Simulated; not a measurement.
The calculation used an electronic-structure code, DFT PBE, scalar-relativistic, plane waves, PAW. Settings: cutoff 420 eV, Γ-centred meshes spaced at most about 0.3 Å⁻¹, and about 0.25 Å⁻¹ or finer for metals (2π included), Gaussian smearing. No spin polarisation.

Each guess is relaxed in cell and atoms at zero pressure, on a coarse mesh first where it starts far from rest and then on a converged one. The steps can't lower the symmetry of the start, but it can rise. Energies are static (0 K, no zero-point motion).

Two unrelaxed guesses for CuSn5:

A.

Space group P-3m1 (No. 164). a = 3.305 Å, b = 3.305 Å, c = 16.190 Å, α = 90.00°, β = 90.00°, γ = 120.00°
```json
{"atom": "Cu", "site": "1b", "symmetry": "-3m.", "x": "0.0000", "y": "0.0000", "z": "0.5000"}
{"atom": "Sn", "site": "2d", "symmetry": "3m.", "x": "0.6667", "y": "0.3333", "z": "0.6667"}
{"atom": "Sn", "site": "2d", "symmetry": "3m.", "x": "0.6667", "y": "0.3333", "z": "0.1667"}
{"atom": "Sn", "site": "1a", "symmetry": "-3m.", "x": "0.0000", "y": "0.0000", "z": "0.0000"}
```

B.

Space group P-6m2 (No. 187). a = 3.284 Å, b = 3.284 Å, c = 16.393 Å, α = 90.00°, β = 90.00°, γ = 120.00°
```csv
atom,site,symmetry,x,y,z
Cu,1e,-6m2,0.6667,0.3333,0.0000
Sn,2h,3m.,0.3333,0.6667,0.8333
Sn,1d,-6m2,0.3333,0.6667,0.5000
Sn,2i,3m.,0.6667,0.3333,0.3333
```

Question: Do they relax into the same structure? If not, which is lower?

Answer: No. A ends lower, by 15 meV/atom. A: P-3m1 at 25.5 Å³/atom → P-3m1 at 25.4 Å³/atom; B: P-6m2 at 25.5 Å³/atom → P-6m2 at 25.4 Å³/atom. Counting all near atoms (those within 1.25 times the shortest distance at each site; a plus sign parts nearer from farther groups; a slash parts the counts of unlike sites), the end of A and the end of B both have Cu 6, Sn 3+3/12. End of A. Conventional cell: a = 3.499 Å, c = 14.373 Å. Around Cu lie 6 Sn at 2.73 Å; Sn on a site of symmetry 3m is surrounded by 3 Cu at 2.73 Å and 9 Sn at 3.33–3.50 Å; around Sn on a second site of symmetry 3m lie 12 Sn at 3.33–3.50 Å; 1 more site not described. End of B. Conventional cell: a = 3.470 Å, c = 14.588 Å. Around Cu lie 6 Sn at 2.75 Å and 6 Cu at 3.47 Å; Sn on a site of symmetry 3m has 3 Cu at 2.75 Å and 9 Sn at 3.37–3.47 Å; Sn on a site of symmetry -6m2 has 12 Sn at 3.36–3.47 Å; 1 more site not described.

Ends held by symmetry can be saddle points. Even the lowest of the cells shown lies +0.10 eV/atom against the elements. The k mesh leaves some 4 meV/atom of noise in the energy of each metallic cell. Some candidate types were left out of the draw beforehand, so a known form may be missing.
